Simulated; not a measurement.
# IrO2 at a changed volume — quadrupolar parameters

The cell is a structure deposited in the COD, relaxed with PBE at fixed cell and then changed (volume scaled by 1.04, ions relaxed).

```cif
data_IrO2
_symmetry_space_group_name_H-M 'P4_2/mnm'
_symmetry_Int_Tables_number 136
_cell_length_a 4.5582
_cell_length_b 4.5582
_cell_length_c 3.1874
_cell_angle_alpha 90.000
_cell_angle_beta 90.000
_cell_angle_gamma 90.000
loop_
_atom_site_label
_atom_site_type_symbol
_atom_site_symmetry_multiplicity
_atom_site_Wyckoff_symbol
_atom_site_fract_x
_atom_site_fract_y
_atom_site_fract_z
Ir Ir 2 a 0.0000 0.0000 0.0000
O O 4 f 0.3082 0.3082 0.0000
```

One atom of each set is listed.

The numbers come from a DFT calculation (PBE, plane waves and PAW, scalar-relativistic, collinear spin, 420 eV cutoff, Γ-centred 10×10×15 k-points, Fermi–Dirac smearing 0.05 eV). Start moments as typed (μB): 1 on each Ir, none on the rest.

Conventions: |V_zz| ≥ |V_yy| ≥ |V_xx|, η = (V_xx − V_yy)/V_zz, C_Q = eQV_zz/h.

¹⁹³Ir: I = 3/2, Q = 751.0 mb; 17O: I = 5/2, Q = -25.58 mb. Quadrupole moments are those of Pyykkö's year-2017 table.

Question: Give the quadrupolar parameters of the distinct sites.

Answer: 

| site | atoms | first shell | V_zz (10²¹ V/m²) | η | C_Q (MHz) |
| --- | --- | --- | --- | --- | --- |
| Ir | 2 | 6 O at 1.99–2.02 Å | -12.24 | 0.33 | -222 |
| O | 4 | 3 Ir at 1.99–2.02 Å | -10.03 | 0.20 | 6.21 |

At O V_zz stands upright on the plane through its three neighbours (within 1°).

The run finds no gap above 0.1 eV (a metal, or nearly one), so the gradients can move by 10 % or more with the k-mesh. Spin–orbit coupling is left out, which by the program's warning shifts gradients at and beside heavy atoms such as Ir by some per cent, and by up to a factor of two. Semilocal functionals can leave a metal where correlation in the d or f shell opens a gap in the real compound, and that would change the values at and beside Ir. The start moments die out, and the run ends without spin.

The relaxation (2 steps) took 46 s of wall time (45 s of CPU time) and 0.99 GiB at its peak, on 1 thread of Intel Xeon 6975P-C (Granite Rapids) (x86_64; 16 cores open to the job, memory cap 3.0 GiB, no GPU), a shared host with a load of 0.1 a core.
